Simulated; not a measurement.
Input

```yaml
crystal:
  lattice:
    - [3.24458322, 0.0, 0.0]
    - [-1.62229161, 2.8098914932, 0.0]
    - [0.0, 0.0, 5.1573641137]
  atoms:
    - { symbol: Zr, position: [0.3333333333, 0.6666666667, 0.25] }
    - { symbol: Zr, position: [0.6666666667, 0.3333333333, 0.75] }
hamiltonian:
  xc: r2scan
  pseudopotentials:
    kind: paw
    paw:
      Zr: "pseudopotentials/Zr.paw"
basis:
  ecutwfc: 500
  fft_grid_basis: typed
kpoints:
  mp_grid: { grid: [11, 11, 6], shift: [0, 0, 0] }
magnetization:
  spin_polarized: false
scf:
  occupations: { method: fermi_dirac, width: 0.3 }
  lower_state_search: "off"
output:
  stress: true
```

and its output:

```
band count auto-derived: 18 (N_el = 24.0; filled up to band 12; 16 by the electrons, moments and atoms)
Engine: dft, aarch64-unknown-linux-gnu
Pseudopotentials: kind: paw
Pseudopotential: Zr, paw, valence charge 12, recommended cutoff 500 eV (meta_gga) 
Functional definition: r2SCAN
  parameter k0 = 0.174
  parameter k1 = 0.065
  parameter a1 = 4.9479
  exchange = r2scan_x(k0 = k0, k1 = k1, a1 = a1)
  correlation = r2scan_c
Crystal: 2 atoms, lattice volume = 47.019 Å³
Basis set: ecut = 500 eV, 1177 PW (Γ), exchange–correlation on 96×96×160 points (64 copies of the dense FFT grid, shifted against one another)
Bands: 18, of which v1, the nominal top of the filled ones, is band 12 counted from 1 (11 counted from 0)
Symmetry: 24 space group operations
Space group: P63/mmc (ITA 194), of the structure as read, at distance tolerance 3.6e-5 Å
k-points: 64 of 726
Non-local potential: Zr, projectors of the file, l = 0: 3, l = 1: 2, l = 2: 2, l = 3: 2
PAW form: soft (Blöchl's): semilocal exchange-correlation on the pseudo side does not see the compensation charge
PAW frozen core: Zr, regenerated for the run's functional (the file was generated under x = pbe(κ = 0.804, μ = 0.2195149727645171), c = pbe(β = 0.06672455060314922))
PAW one-centre angular grid: Zr, 590 points (default); XC on 160 Gauss nodes
Initial density: superposition of atomic densities (neutral atoms: chi_scale 0, normalization atom), corrected by the library's trained network
Initial wavefunctions: pseudopotential atomic-orbital guess
Functional: x = r2scan, c = r2scan; τ floored in thin density (d = 2e-4 eV/Å³)
SCF iter   1: F=-8390.354026 eV  HF=-8390.304445 eV  |F-HF|=4.96e-2  |Δ(HF+E_count)|=         —  Δρ=5.88e-3  dr2=9.90e-3  dr2_τ=9.74e-3  ethr=1.77e-3  ⟨swp⟩=4.9  Hψ=11800  notcnv=0
automatic band count: the SCF goes on with 24 bands, as 18 were too few: the levels above may hold too much charge
SCF iter   2: F=-8390.358974 eV  HF=-8390.358735 eV  |F-HF|=2.40e-4  |Δ(HF+E_count)|=   5.43e-2  Δρ=3.87e-3  dr2=4.36e-3  dr2_τ=3.19e-4  ethr=4.13e-5  ⟨swp⟩=2.0  Hψ=3121  notcnv=0
SCF iter   3: F=-8390.359896 eV  HF=-8390.359803 eV  |F-HF|=9.24e-5  |Δ(HF+E_count)|=   1.07e-3  Δρ=4.34e-4  dr2=8.27e-5  dr2_τ=3.19e-5  ethr=1.82e-5  ⟨swp⟩=2.6  Hψ=2655  notcnv=0
SCF iter   4: F=-8390.359906 eV  HF=-8390.359905 eV  |F-HF|=1.17e-6  |Δ(HF+E_count)|=   1.02e-4  Δρ=1.79e-4  dr2=1.46e-5  dr2_τ=3.52e-7  ethr=3.45e-7  ⟨swp⟩=2.5  Hψ=2462  notcnv=0
SCF iter   5: F=-8390.359908 eV  HF=-8390.359907 eV  |F-HF|=4.06e-7  |Δ(HF+E_count)|=   2.18e-6  Δρ=2.70e-5  dr2=2.86e-7  dr2_τ=4.14e-8  ethr=6.08e-8  ⟨swp⟩=2.1  Hψ=2174  notcnv=0
SCF iter   6: F=-8390.359908 eV  HF=-8390.359908 eV  |F-HF|=9.74e-9  |Δ(HF+E_count)|=   4.52e-7  Δρ=6.48e-6  dr2=1.88e-8  dr2_τ=1.39e-9  ethr=4.17e-10  ⟨swp⟩=4.0  Hψ=4367  notcnv=0
SCF 1 converged in 6 iterations: F = -8390.359908 eV  dr2 = 1.88e-8
SCF converged after 6 iterations
Free energy (F): -8390.359908 eV
Harris-Foulkes:  -8390.359908 eV  (|F-HF|=9.74e-9)
Internal energy: -8389.654759 eV  (E = F + TS)
E sigma→0 (E₀):  -8390.007333 eV
Entropy (-TS):   -0.705149 eV (-352.574 meV/atom)
Fermi energy:    13.811057 eV
--- Per-component energies (eV) ---
  E_band       = -215.758657
  E_kinetic    = 663.583372
  E_local      = -1259.344375  (includes V_loc(G=0)·N_el)
  E_nonlocal   = 160.192305
  E_hartree    = 388.789269
  E_xc         = -310.118673
  E_vxc        = -420.410535  (∫ρ·V_xc dr)
  E_paw        = -5942.138120  (= ΣΔE_a)
  E_vpaw       = -162.213965  (= ΣTr[D̂ρ^β])
  E_aug_tail   = 0.000018  (compensation charges beyond the density's cutoff)
  E_vtau       = 24.855121  (kinetic-family band-sum trace: ∫τ·v_τ [+ j·A + Jᵃ·Aᵃ] dr)
  E_ewald      = -2090.289072
  E_core_change = -0.329483  (= ΣΔE_core)
  E_smearing   = -0.705149  (= −TS)
  E_closure    = 0.000000  (closes the sum)
  Σ components = -8390.359908   (vs F -8390.359908, Δ=0.00e0)
--- Stress (GPa, compression-positive) ---
        0.631064       0.000000      -0.000000
       -0.000000       0.631064       0.000000
       -0.000000       0.000000       1.871209
  P = ⅓ Tr σ = 1.0444 GPa (10.444 kbar)
```

Launched by

```sh
dft run input.yaml --threads 2 --pin off --max-ram 5120MiB --backend cpu --events-out ev --progress --plain --runs-dir out
```

On 2 threads of Arm Neoverse V1 (shared host) this took about 4.6 s of wall time and 8.9 s of CPU time, with 0.45 GiB at the peak.
